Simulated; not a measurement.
Relaxed sheet of TePdS (a trial structure of the 1T type):

```yaml
crystal:
  lattice:
    - [3.74422, 0.00000, 0.00000]
    - [-1.87211, 3.24259, 0.00000]
    - [0.00000, 0.00000, 32.00000]
  periodic: [true, true, false]
  atoms:
    - { symbol: Pd, position: [0.00000, 0.00000, 0.50302] }
    - { symbol: S, position: [0.33333, 0.66667, 0.54020] }
    - { symbol: Te, position: [0.66667, 0.33333, 0.45677] }
```

Computed with an electronic-structure code, DFT PBE+D3(BJ), scalar-relativistic, plane waves, PAW. Plane waves to 420 eV, a k mesh through Γ of 12×12×1 on the computed 3-atom cell and Gaussian smearing (0.02 eV); no spin polarisation. No periodic images along c.

Atoms relax at each strain; stress is positive in compression. Unstrained: gap 0.30 eV, thickness 2.670 Å.

Task: How does it respond to biaxial strain of -4, -2, +2, +4, +7 %?

Result:
```csv
strain (%),ΔE (meV/cell),σxx (N/m),σyy (N/m),gap,thickness (Å)
-4,69.8,1.77,1.77,none (metal or semimetal),2.889
-2,19.4,1.32,1.32,0.08 eV,2.765
+2,19.2,-1.23,-1.23,0.50 eV,2.579
+4,75.3,-2.34,-2.34,0.50 eV,2.491
+7,222.1,-3.72,-3.72,0.37 eV,2.361
```

Spin-orbit coupling is left out, which matters for the bands of heavy elements. Spin polarisation was left out, and a magnetic state may lie lower. The smearing is narrow for a metal on this mesh. Gaps are read on the k points sampled, so a band crossing between them can be missed.

Wall time of the runs with 3 atoms in the input, where recorded: PBE+D3(BJ) cell relaxation, 1.8 min; PBE+D3(BJ) relaxation (5 runs), 92 s to 2.2 min each. They ran on one thread (processor not recorded). Each time covers all that its run computed. The program was a development build.
